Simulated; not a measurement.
# A sheet of ZnO under strain

A free-standing layer, 2 atoms in a cell of 3.271 × 3.271 Å at 120° (honeycomb type), 0.00 Å between its outer nuclei, built from a prototype, its stability not tested in these runs. The program: PBE+D3(BJ), PAW, 420 eV, 9×9×1 mesh. It is strained by x per cent equally along both axes, atoms relaxed; y is the tensile stress along x per length. Symmetry keeps the layer flat. The small cell can't ripple, as a free sheet would under compression.

| x (%) | y (N/m) |
| --- | --- |
| -4.0 | -7.54 |
| -2.0 | -3.33 |
| 0.0 | -0.01 |
| 2.0 | ? |
| 4.0 | 4.62 |
| 7.0 | 6.80 |

Task: Fit y = c1 x + c2 x² to the other rows, give the stiffness, and predict the missing row.

Result: Least squares on the rows shown. y = 1.535 x − 0.08229 x². The stiffness C11 + C12 is 100 c1 = 154 N/m. At x = 2.0 the fit asked for gives 2.74 N/m. The run gave 2.60 N/m, so the fit is 0.14 N/m too high, within twice the rms miss on the fitted rows (0.11 N/m).

Cost: 6 of the runs behind this (inputs of 2 atoms) took 8.3 to 59 s of wall time each (median 9.1 s), on one thread of Intel Xeon at 2.5 GHz (Skylake/Cascade Lake), where recorded. Some hosts were shared with other jobs. The program was a development build.
